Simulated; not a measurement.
A 12-atom cell of HfSiO₄ built on polar orthorhombic HfO2: a field-response calculation (clamped ions) (r2SCAN). Cell and atoms come from a relaxation with r2SCAN.

```yaml
crystal:
  lattice:
    - [4.5996333747, 0.0, 0.0991799474]
    - [0.0, 5.0918150055, 0.0]
    - [0.1027289893, 0.0, 5.2936773285]
  atoms:
    - { symbol: Hf, position: [0.2239247737, 0.2219831542, 0.0893877015] }
    - { symbol: Si, position: [0.3033393262, 0.7448363798, 0.4143713555] }
    - { symbol: Si, position: [0.6966606738, 0.2448363798, 0.5856286445] }
    - { symbol: Hf, position: [0.7760752263, 0.7219831542, 0.9106122985] }
    - { symbol: O, position: [-0.0469234229, 0.3223398915, 0.3731099684] }
    - { symbol: O, position: [0.0639219921, 0.8489808366, 0.160609322] }
    - { symbol: O, position: [0.499428881, 0.5322447639, 0.623966238] }
    - { symbol: O, position: [0.5401526416, 1.0556149738, 0.8286867032] }
    - { symbol: O, position: [0.500571119, 1.0322447639, 0.376033762] }
    - { symbol: O, position: [0.4598473584, 0.5556149738, 0.1713132968] }
    - { symbol: O, position: [0.9360780079, 0.3489808366, 0.839390678] }
    - { symbol: O, position: [1.0469234229, 0.8223398915, 0.6268900316] }
kpoints:
  mp_grid: { grid: [4, 4, 4] }
hamiltonian:
  xc: r2scan
scf:
  occupations: { method: fixed }
dielectric: {}
```

Some lines of the output have been replaced by numbered gaps.
```
Functional definition: r2SCAN
Crystal: 12 atoms, lattice volume = 123.929 Å³
Basis set: ecut = 500 eV, 3161 PW (Γ)
Bands: 66, of which v1, the nominal top of the filled ones, is band 54 counted from 1 (53 counted from 0)
[1]
SCF 1 converged in 11 iterations: F = -37309.899833 eV  dr2 = 8.87e-11
SCF 1 converged in 5 iterations: F = -37309.686099 eV  dr2 = 4.13e-8
Free energy (F): -37309.899833 eV
Fermi energy:    11.074364 eV
--- Per-component energies (eV) ---
  E_band       = -184.395555
  E_kinetic    = 2362.466043
  E_local      = -15368.291526
  E_nonlocal   = -2071.301006
  E_hartree    = 6904.166260
  E_xc         = -1263.283675
  E_vxc        = -1541.335806
  E_paw        = -16227.293344
  E_vpaw       = 2537.871424
  E_vtau       = 87.854660
  E_ewald      = -11646.605599
  E_core_change = 0.234650
--- Dielectric response (ions clamped): 3 representative field directions + reference, inside a basis on a mesh of 64 k-points ---
  ε∞ (high-frequency dielectric tensor):
[2]
  Born effective charges Z* (e; rows j = field, columns β = displacement):
    site 0:
[3]
    site 1:
[4]
    site 2:
[5]
    site 3:
[6]
    site 4:
[7]
    site 5:
[8]
    site 6:
[9]
    site 7:
[10]
    site 8:
[11]
    site 9:
[12]
    site 10:
[13]
    site 11:
[14]
  ε∞ is read to err by 1.3e-2, Z* by 2.9e-2 e
```

Q: Fill in the blanks. They hold the Born charges, ε∞ (with the ionic part, where printed), the symmetry found.

A:
```
[1]
Symmetry: 2 space group operations
[2]
        3.920331     0.000000    -0.082941
        0.000000     4.012247     0.000000
       -0.082941     0.000000     4.028397
[3]
         5.23793    0.00081   -0.36927
        -0.14473    5.27245   -0.06451
        -0.21548    0.20876    4.97640
[4]
         3.93843   -0.61468    0.12138
        -0.29875    3.92719   -0.19779
         0.00765   -0.01587    4.68185
[5]
         3.93843    0.61468    0.12138
         0.29875    3.92719    0.19779
         0.00765    0.01587    4.68185
[6]
         5.23793   -0.00081   -0.36927
         0.14473    5.27245    0.06451
        -0.21548   -0.20876    4.97640
[7]
        -2.42566   -0.07363    1.11480
         0.02945   -1.66185   -0.23079
         1.19696   -0.18989   -2.86858
[8]
        -2.28178   -0.60678   -0.78966
        -0.65176   -2.64460    0.03456
        -1.03421   -0.19442   -2.35104
[9]
        -2.09479    0.49499   -0.58408
         0.37486   -2.29640   -0.03028
        -0.50346    0.03404   -2.24719
[10]
        -2.37413    0.71225    0.50683
         0.58364   -2.59679    0.25321
         0.54855    0.05086   -2.19144
[11]
        -2.09479   -0.49499   -0.58408
        -0.37486   -2.29640    0.03028
        -0.50346   -0.03404   -2.24719
[12]
        -2.37413   -0.71225    0.50683
        -0.58364   -2.59679   -0.25321
         0.54855   -0.05086   -2.19144
[13]
        -2.28178    0.60678   -0.78966
         0.65176   -2.64460   -0.03456
        -1.03421    0.19442   -2.35104
[14]
        -2.42566    0.07363    1.11480
        -0.02945   -1.66185    0.23079
         1.19696    0.18989   -2.86858
```

ε∞: a tensor with principal values 3.88, 4.01, 4.07. Born charges, averaged over directions: Hf +5.16, Si +4.18, O -2.43 to -2.21 e. The program notes that the ground state's band table doesn't vouch for all the bands that the response reads.

It took 2.2 min on 1 × NVIDIA H100 80GB HBM3 with 2 threads of AMD EPYC 7R13 Processor (Zen 3) (shared host); peak host memory 3.3 GiB.

All values are calculated for a non-magnetic cell, which may be hypothetical.

The runs are scalar-relativistic, without spin-orbit coupling.
